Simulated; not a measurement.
# Sr on Al(111): change of the work function, part 3 of 5

Wanted: Δφ(θ) for Sr/Al(111), starting from the hcp site.

Plane-wave DFT, PBE, built-in PAW.

So far, work function, upper face (eV): step 2 (the clean slab) 4.02; step 3 (65 atoms, coverage 0.0625 ML, cell 4x4) 2.76.

### 4. Adsorbate added, k-mesh 4×4×1, coverage 0.111 ML

System of this step: Sr/Al(111). The cell holds 37 atoms: 36 Al and 1 Sr. Its edges and angles: a = 8.591 Å, b = 8.591 Å, c = 27.834 Å, α = 90.0°, β = 90.0°, γ = 60.0°. Vacuum lies along c.

Another coverage, to see how the dipoles act on each other as their distance changes.

File input.yaml:

```yaml
crystal:
  lattice:
    - [8.5913473915, 0.0, 0.0]
    - [4.2956736957, 7.4403250937, 0.0]
    - [0.0, 0.0, 27.8342072551]
  atoms:
    - { symbol: Al, position: [0.0, 0.0, 0.323343141] }
    - { symbol: Al, position: [0.1111111111, 0.1111111111, 0.4073501532] }
    - { symbol: Al, position: [0.2222222222, 0.2222222222, 0.4894682145] }
    - { symbol: Al, position: [0.0, 0.0, 0.5733057935] }
    - { symbol: Al, position: [0.0, 0.3333333333, 0.323343141] }
    - { symbol: Al, position: [0.1111111111, 0.4444444444, 0.4073501532] }
    - { symbol: Al, position: [0.2222222222, 0.5555555556, 0.4894682145] }
    - { symbol: Al, position: [0.0, 0.3333333333, 0.5733057935] }
    - { symbol: Al, position: [0.0, 0.6666666667, 0.323343141] }
    - { symbol: Al, position: [0.1111111111, 0.7777777778, 0.4073501532] }
    - { symbol: Al, position: [0.2222222222, 0.8888888889, 0.4894682145] }
    - { symbol: Al, position: [0.0, 0.6666666667, 0.5733057935] }
    - { symbol: Al, position: [0.3333333333, 0.0, 0.323343141] }
    - { symbol: Al, position: [0.4444444444, 0.1111111111, 0.4073501532] }
    - { symbol: Al, position: [0.5555555556, 0.2222222222, 0.4894682145] }
    - { symbol: Al, position: [0.3333333333, 0.0, 0.5733057935] }
    - { symbol: Al, position: [0.3333333333, 0.3333333333, 0.323343141] }
    - { symbol: Al, position: [0.4444444444, 0.4444444444, 0.4073501532] }
    - { symbol: Al, position: [0.5555555556, 0.5555555556, 0.4894682145] }
    - { symbol: Al, position: [0.3333333333, 0.3333333333, 0.5733057935] }
    - { symbol: Al, position: [0.3333333333, 0.6666666667, 0.323343141] }
    - { symbol: Al, position: [0.4444444444, 0.7777777778, 0.4073501532] }
    - { symbol: Al, position: [0.5555555556, 0.8888888889, 0.4894682145] }
    - { symbol: Al, position: [0.3333333333, 0.6666666667, 0.5733057935] }
    - { symbol: Al, position: [0.6666666667, 0.0, 0.323343141] }
    - { symbol: Al, position: [0.7777777778, 0.1111111111, 0.4073501532] }
    - { symbol: Al, position: [0.8888888889, 0.2222222222, 0.4894682145] }
    - { symbol: Al, position: [0.6666666667, 0.0, 0.5733057935] }
    - { symbol: Al, position: [0.6666666667, 0.3333333333, 0.323343141] }
    - { symbol: Al, position: [0.7777777778, 0.4444444444, 0.4073501532] }
    - { symbol: Al, position: [0.8888888889, 0.5555555556, 0.4894682145] }
    - { symbol: Al, position: [0.6666666667, 0.3333333333, 0.5733057935] }
    - { symbol: Al, position: [0.6666666667, 0.6666666667, 0.323343141] }
    - { symbol: Al, position: [0.7777777778, 0.7777777778, 0.4073501532] }
    - { symbol: Al, position: [0.8888888889, 0.8888888889, 0.4894682145] }
    - { symbol: Al, position: [0.6666666667, 0.6666666667, 0.5733057935] }
    - { symbol: Sr, position: [0.2222222222, 0.2222222222, 0.676656859] }
kpoints:
  mp_grid: { grid: [4, 4, 1] }
hamiltonian:
  xc: pbe
scf:
  occupations: { method: fermi_dirac, width: 0.1 }
  convergence: { dr2_threshold: 1.0e-08 }
efield:
  axis: 3
  dipole_correction: true
  ramp_position: 0.97
  ramp_width: 0.06
relax:
  f_tol: 0.02
  max_steps: 60
  constraints:
    - { sites: [0, 1, 4, 5, 8, 9, 12, 13, 16, 17, 20, 21, 24, 25, 28, 29, 32, 33] }
output:
  bader: true
  write_potential: true
  write_density: true
  volumetric_format: npy
```

On the command line:

```bash
$ dft run input.yaml --threads 4 --pin off --max-ram 6144MiB --backend cpu --events-out ev --progress --plain --runs-dir out
```

Numbers of over 12 decimals in the logs are rounded to 6 here.

The log of the run:

```text
[...]
Crystal: 37 atoms, lattice volume = 1779.230 Å³
Basis set: ecut = 420 eV, 34791 PW (Γ), exchange–correlation on 120×120×384 points (8 copies of the dense FFT grid, shifted against one another)
Bands: 96, of which v1, the nominal top of the filled ones, is band 59 counted from 1 (58 counted from 0)
Symmetry: 6 space group operations
[...]
k-points: 4 of 16 (time reversal used)
[...]
SCF iter   1: F=—  HF=-22887.944129 eV  |F-HF|=—  |Δ(HF+E_count)|=         —  Δρ=1.77e-3  dr2=7.43e-1  ethr=1.77e-3  p=0.665 e·Å  D=6.76e-2 V/Å  ΔV_dip=-1.88 eV  dr2_dipole=2.59e-1  V_vac-E_F(+/−)=2.07/3.95 eV  ⟨swp⟩=18.8  Hψ=3450  notcnv=0  defer=3
[...]
SCF iter  10: F=-22887.886613 eV  HF=-22887.886613 eV  |F-HF|=1.02e-10  |Δ(HF+E_count)|=   4.37e-9  Δρ=1.48e-7  dr2=1.52e-9  ethr=8.47e-12  p=0.572 e·Å  D=5.82e-2 V/Å  ΔV_dip=-1.62 eV  dr2_dipole=1.08e-10  V_vac-E_F(+/−)=2.39/4.01 eV  ⟨swp⟩=11.5  Hψ=2715  notcnv=0
SCF 1 converged in 10 iterations: F = -22887.886613 eV  dr2 = 1.52e-9
[...]
relax step   1: F+E_penalty+E_count = -22887.88661312 eV  Δ(F+E_penalty+E_count) = +0.000e0 eV  max|allowed force component| = 5.487e-1 eV/Å  Δτ_max = 0.0000 Å  (10 SCF iters, accepted)
[...]
SCF iter   8: F=-22887.962412 eV  HF=-22887.962412 eV  |F-HF|=2.31e-9  |Δ(HF+E_count)|=   1.61e-8  Δρ=1.56e-7  dr2=1.43e-9  ethr=8.47e-12  p=0.590 e·Å  D=6.00e-2 V/Å  ΔV_dip=-1.67 eV  dr2_dipole=2.16e-10  V_vac-E_F(+/−)=2.35/4.02 eV  ⟨swp⟩=11.8  Hψ=2848  notcnv=0
SCF 2 converged in 8 iterations: F = -22887.962412 eV  dr2 = 1.43e-9
relax step   2: F+E_penalty+E_count = -22887.96241238 eV  Δ(F+E_penalty+E_count) = -7.580e-2 eV  max|allowed force component| = 3.051e-1 eV/Å  Δτ_max = 0.1669 Å  (8 SCF iters, accepted)
SCF iter   1: F=—  HF=-22887.988191 eV  |F-HF|=—  |Δ(HF+E_count)|=         —  Δρ=1.07e-3  dr2=9.85e-2  ethr=2.22e-4  p=0.590 e·Å  D=6.00e-2 V/Å  ΔV_dip=-1.67 eV  dr2_dipole=1.02e-2  V_vac-E_F(+/−)=2.36/4.03 eV  ⟨swp⟩=6.8  Hψ=1555  notcnv=0  defer=3
[...]
SCF iter   8: F=-22887.976636 eV  HF=-22887.976636 eV  |F-HF|=7.46e-10  |Δ(HF+E_count)|=   2.05e-8  Δρ=1.41e-7  dr2=1.43e-9  ethr=8.47e-12  p=0.611 e·Å  D=6.22e-2 V/Å  ΔV_dip=-1.73 eV  dr2_dipole=3.63e-10  V_vac-E_F(+/−)=2.31/4.04 eV  ⟨swp⟩=11.8  Hψ=2762  notcnv=0
SCF 3 converged in 8 iterations: F = -22887.976636 eV  dr2 = 1.43e-9
[...]
relax step   3: F+E_penalty+E_count = -22887.97663587 eV  Δ(F+E_penalty+E_count) = -1.422e-2 eV  max|allowed force component| = 1.781e-1 eV/Å  Δτ_max = 0.1346 Å  (8 SCF iters, accepted)
SCF iter   1: F=—  HF=-22887.981253 eV  |F-HF|=—  |Δ(HF+E_count)|=         —  Δρ=3.16e-4  dr2=8.14e-3  ethr=4.21e-5  p=0.611 e·Å  D=6.22e-2 V/Å  ΔV_dip=-1.73 eV  dr2_dipole=6.75e-4  V_vac-E_F(+/−)=2.30/4.03 eV  ⟨swp⟩=4.0  Hψ=1094  notcnv=0  defer=3
[...]
SCF iter   7: F=-22887.980355 eV  HF=-22887.980355 eV  |F-HF|=3.64e-10  |Δ(HF+E_count)|=   4.31e-8  Δρ=2.39e-7  dr2=4.39e-9  ethr=8.47e-12  p=0.607 e·Å  D=6.17e-2 V/Å  ΔV_dip=-1.72 eV  dr2_dipole=8.14e-10  V_vac-E_F(+/−)=2.32/4.03 eV  ⟨swp⟩=9.8  Hψ=3110  notcnv=0
SCF 4 converged in 7 iterations: F = -22887.980355 eV  dr2 = 4.39e-9
relax step   4: F+E_penalty+E_count = -22887.98035452 eV  Δ(F+E_penalty+E_count) = -3.719e-3 eV  max|allowed force component| = 1.089e-2 eV/Å  Δτ_max = 0.0341 Å  (7 SCF iters, accepted)
[...]
SCF converged after 7 iterations
Free energy (F): -22887.980355 eV
[...]
Internal energy: -22887.431016 eV  (E = F + TS)
E sigma→0 (E₀):  -22887.705685 eV
Entropy (-TS):   -0.549339 eV (-14.847 meV/atom)
Fermi energy:    0.830893 eV
Dipole field:    D = 0.061733 V/Å  (p = 0.607003 e·Å, saw-weighted, corrected)
Work function:   Φ+ = 2.3155 eV   Φ− = 4.0338 eV
[...]
--- Forces (eV/Å), atoms counted from 1 ---
  atom   1  Al     0.02618603     0.01511851     0.01646285
  atom   2  Al     0.01687159     0.00974082    -0.03917653
  atom   3  Al    -0.00000000     0.00000000     0.00886892
  atom   4  Al     0.00159144     0.00091882    -0.00148348
  atom   5  Al     0.02785188    -0.01608029    -0.02352920
  atom   6  Al     0.00000000    -0.01948164    -0.03917653
  atom   7  Al    -0.00260453     0.00323134    -0.00865549
  atom   8  Al     0.00532568    -0.00307478     0.00058600
  atom   9  Al     0.00000000    -0.03023702     0.01646285
  atom  10  Al    -0.03010870     0.01738326     0.01809534
  atom  11  Al    -0.00410069     0.00063992    -0.00865549
  atom  12  Al     0.00000000    -0.00183764    -0.00148348
  atom  13  Al    -0.00000000     0.03216058    -0.02352920
  atom  14  Al    -0.01687159     0.00974082    -0.03917653
  atom  15  Al     0.00149616    -0.00387126    -0.00865549
  atom  16  Al    -0.00000000     0.00614957     0.00058600
  atom  17  Al    -0.02785188    -0.01608029    -0.02352920
  atom  18  Al    -0.03751729    -0.02166062     0.02786650
  atom  19  Al     0.00000000     0.00000000    -0.00772227
  atom  20  Al    -0.00532568    -0.00307478     0.00058600
  atom  21  Al    -0.00281655     0.00162614     0.01244563
  atom  22  Al    -0.00000000     0.04332124     0.02786650
  atom  23  Al     0.00410069     0.00063992    -0.00865549
  atom  24  Al     0.00208216    -0.00120213     0.00413072
  atom  25  Al    -0.02618603     0.01511851     0.01646285
  atom  26  Al     0.00000000    -0.03476653     0.01809534
  atom  27  Al    -0.00149616    -0.00387126    -0.00865549
  atom  28  Al    -0.00159144     0.00091882    -0.00148348
  atom  29  Al     0.00000000    -0.00325227     0.01244563
  atom  30  Al     0.03751729    -0.02166062     0.02786650
  atom  31  Al     0.00260453     0.00323134    -0.00865549
  atom  32  Al    -0.00000000     0.00240427     0.00413072
  atom  33  Al     0.00281655     0.00162614     0.01244563
  atom  34  Al     0.03010870     0.01738326     0.01809534
  atom  35  Al     0.00000000     0.00000000    -0.00624951
  atom  36  Al    -0.00208216    -0.00120213     0.00413072
  atom  37  Sr     0.00000000     0.00000000     0.01088743
  max |Σ_I F_I| component: 4.51e-5 eV/Å
--- Band table (eV) ---
  k-point 0: bands = [... 55 lower, 0.1970, 0.3864, 0.3864, 0.4363, 0.4368, 0.4368, 0.4508, 1.0750, ... 33 higher]
  k-point 1: bands = [... 55 lower, 0.4658, 0.4822, 0.5990, 0.6028, 0.6216, 0.7077, 0.7361, 1.1994, ... 33 higher]
  k-point 2: bands = [... 55 lower, 0.6157, 0.8125, 0.8810, 0.9662, 1.0315, 1.0722, 1.0726, 1.5153, ... 33 higher]
  k-point 3: bands = [... 55 lower, 0.4690, 0.8416, 0.8970, 1.0031, 1.0185, 1.1193, 1.1810, 1.2568, ... 33 higher]
--- Relaxed structure (4 steps of the walk, 4 accepted, 0 SCFs on fresh bases) ---
  F+E_penalty+E_count = -22887.98035452 eV   max|allowed force component| = 1.089e-2 eV/Å
  atoms:
[...]
- { symbol: Al, position: [0.111111, 0.111111, 0.4073501532] }
    - { symbol: Al, position: [0.222222, 0.222222, 0.488814] }
    - { symbol: Al, position: [0.000502748, 0.000502748, 0.576593] }
    - { symbol: Al, position: [2.2222224060897133e-11, 0.333333, 0.323343141] }
    - { symbol: Al, position: [0.111111, 0.444444, 0.4073501532] }
    - { symbol: Al, position: [0.220476, 0.557146, 0.489798] }
    - { symbol: Al, position: [-0.00665523, 0.336661, 0.571222] }
    - { symbol: Al, position: [-1.1111167541599798e-11, 0.666667, 0.323343141] }
    - { symbol: Al, position: [0.111111, 0.777778, 0.4073501532] }
    - { symbol: Al, position: [0.220476, 0.889044, 0.489798] }
    - { symbol: Al, position: [0.000502748, 0.665661, 0.576593] }
    - { symbol: Al, position: [0.333333, 2.2222228436776168e-11, 0.323343141] }
    - { symbol: Al, position: [0.444444, 0.111111, 0.4073501532] }
    - { symbol: Al, position: [0.557146, 0.220476, 0.489798] }
    - { symbol: Al, position: [0.336661, -0.00665523, 0.571222] }
    - { symbol: Al, position: [0.333333, 0.333333, 0.323343141] }
    - { symbol: Al, position: [0.444444, 0.444444, 0.4073501532] }
    - { symbol: Al, position: [0.555556, 0.555556, 0.489289] }
    - { symbol: Al, position: [0.336661, 0.336661, 0.571222] }
    - { symbol: Al, position: [0.333333, 0.666667, 0.323343141] }
    - { symbol: Al, position: [0.444444, 0.777778, 0.4073501532] }
    - { symbol: Al, position: [0.557146, 0.889044, 0.489798] }
    - { symbol: Al, position: [0.333522, 0.666572, 0.573495] }
    - { symbol: Al, position: [0.666667, -1.1111107654569527e-11, 0.323343141] }
    - { symbol: Al, position: [0.777778, 0.111111, 0.4073501532] }
    - { symbol: Al, position: [0.889044, 0.220476, 0.489798] }
    - { symbol: Al, position: [0.665661, 0.000502748, 0.576593] }
    - { symbol: Al, position: [0.666667, 0.333333, 0.323343141] }
    - { symbol: Al, position: [0.777778, 0.444444, 0.4073501532] }
    - { symbol: Al, position: [0.889044, 0.557146, 0.489798] }
    - { symbol: Al, position: [0.666572, 0.333522, 0.573495] }
    - { symbol: Al, position: [0.666667, 0.666667, 0.323343141] }
    - { symbol: Al, position: [0.777778, 0.777778, 0.4073501532] }
    - { symbol: Al, position: [0.888889, 0.888889, 0.491012] }
    - { symbol: Al, position: [0.666572, 0.666572, 0.573495] }
    - { symbol: Sr, position: [0.222222, 0.222222, 0.667052] }
--- Bader charges: 37 sites ---
  site symbol  charge [e]  shift [e]
     0     Al      0.0249     0.0000
     1     Al     -0.0224     0.0000
     2     Al      0.0081     0.0000
     3     Al     -0.0233     0.0000
     4     Al      0.0170     0.0000
     5     Al     -0.0224     0.0000
     6     Al     -0.0185     0.0000
     7     Al     -0.2121     0.0000
     8     Al      0.0249     0.0000
     9     Al     -0.0255     0.0000
    10     Al     -0.0184     0.0000
    11     Al     -0.0233     0.0000
    12     Al      0.0169     0.0000
    13     Al     -0.0224     0.0000
    14     Al     -0.0185     0.0000
    15     Al     -0.2122     0.0000
    16     Al      0.0170     0.0000
    17     Al     -0.0287     0.0000
    18     Al     -0.0269     0.0000
    19     Al     -0.2121     0.0000
    20     Al      0.0294     0.0000
    21     Al     -0.0287     0.0000
    22     Al     -0.0185     0.0000
    23     Al     -0.0214     0.0000
    24     Al      0.0249     0.0000
    25     Al     -0.0255     0.0000
    26     Al     -0.0185     0.0000
    27     Al     -0.0233     0.0000
    28     Al      0.0294     0.0000
    29     Al     -0.0287     0.0000
    30     Al     -0.0185     0.0000
    31     Al     -0.0214     0.0000
    32     Al      0.0294     0.0000
    33     Al     -0.0255     0.0000
    34     Al     -0.0512     0.0000
    35     Al     -0.0214     0.0000
    36     Sr      0.9673     0.0000
  estimated error of the sums over rays = 3.0e-4 e
```

Elapsed: 2.3 min, on 4 threads of Arm Neoverse V2, shared host; peak memory 3.2 GiB.

Step by step:

```
step  energy less that of the first step (eV)  largest force component (eV/Å)
   1                                   0.0000                          0.5487
   2                                  -0.0758                          0.3051
   3                                  -0.0900                          0.1781
   4                                  -0.0937                          0.0109
```

The run keeps the 6 symmetry operations that it works with, so distortions that break them were not tested.

The atoms that moved most (Å):

```
atom      dx      dy      dz  length
Sr37   0.000   0.000  -0.267   0.267
Al28  -0.006   0.004   0.092   0.092
 Al4   0.006   0.004   0.092   0.092
Al12   0.000  -0.007   0.092   0.092
Al20   0.043   0.025  -0.058   0.076
 Al8  -0.043   0.025  -0.058   0.076
Al16   0.000  -0.050  -0.058   0.076
Al35   0.000   0.000   0.043   0.043
```

The relaxed structure:

```xyz
37
Lattice="8.5913 0.0000 0.0000 4.2957 7.4403 0.0000 0.0000 0.0000 27.8342" Properties=species:S:1:pos:R:3
Al    0.0000    0.0000    9.0000
Al    1.4319    0.8267   11.3383
Al    2.8638    1.6534   13.6058
Al    0.0065    0.0037   16.0490
Al    1.4319    2.4801    9.0000
Al    2.8638    3.3068   11.3383
Al    4.2875    4.1454   13.6331
Al    1.3890    2.5049   15.8995
Al    2.8638    4.9602    9.0000
Al    4.2957    5.7869   11.3383
Al    5.7132    6.6148   13.6331
Al    2.8638    4.9527   16.0490
Al    2.8638    0.0000    9.0000
Al    4.2957    0.8267   11.3383
Al    5.7337    1.6404   13.6331
Al    2.8638   -0.0495   15.8995
Al    4.2957    2.4801    9.0000
Al    5.7276    3.3068   11.3383
Al    7.1595    4.1335   13.6190
Al    4.3386    2.5049   15.8995
Al    5.7276    4.9602    9.0000
Al    7.1595    5.7869   11.3383
Al    8.6057    6.6148   13.6331
Al    5.7288    4.9595   15.9628
Al    5.7276    0.0000    9.0000
Al    7.1595    0.8267   11.3383
Al    8.5852    1.6404   13.6331
Al    5.7211    0.0037   16.0490
Al    7.1595    2.4801    9.0000
Al    8.5913    3.3068   11.3383
Al   10.0314    4.1454   13.6331
Al    7.1595    2.4815   15.9628
Al    8.5913    4.9602    9.0000
Al   10.0232    5.7869   11.3383
Al   11.4551    6.6136   13.6669
Al    8.5901    4.9595   15.9628
Sr    2.8638    1.6534   18.5669
```

Numbers from this step:

```yaml
energy_at_zero_smearing: -22887.7057 eV
work_function_upper_face: 2.315 eV
work_function_lower_face: 4.034 eV
dipole_along_the_normal: 0.6070 e·Å
step_between_the_vacuum_levels: -1.718 eV
```

The relaxation took 4 steps and lowered the energy by 0.094 eV; the largest force on the free atoms ends at 0.011 eV/Å.

The covered face has 2.32 eV, -1.71 eV against the clean one; the bare back face has moved by +0.02 eV, a measure of how thin the slab is.

(Part 3 of 5 ends here.)

[Logs are printed without paths, hosts, clocks, repeated set-up lines and the standing remarks that a program may print on its own settings, such as how far it seeks lower states.]

[Hosts, paths, dates, database ids (printed as entryN), source tags and the programs' standing remarks are cut or masked in the printed files.]

[Maps of the electrostatic potential energy from the program leave out the sawtooth potential of an applied field or a dipole correction, so their vacuum need not be flat; planar profiles and work functions include it.]
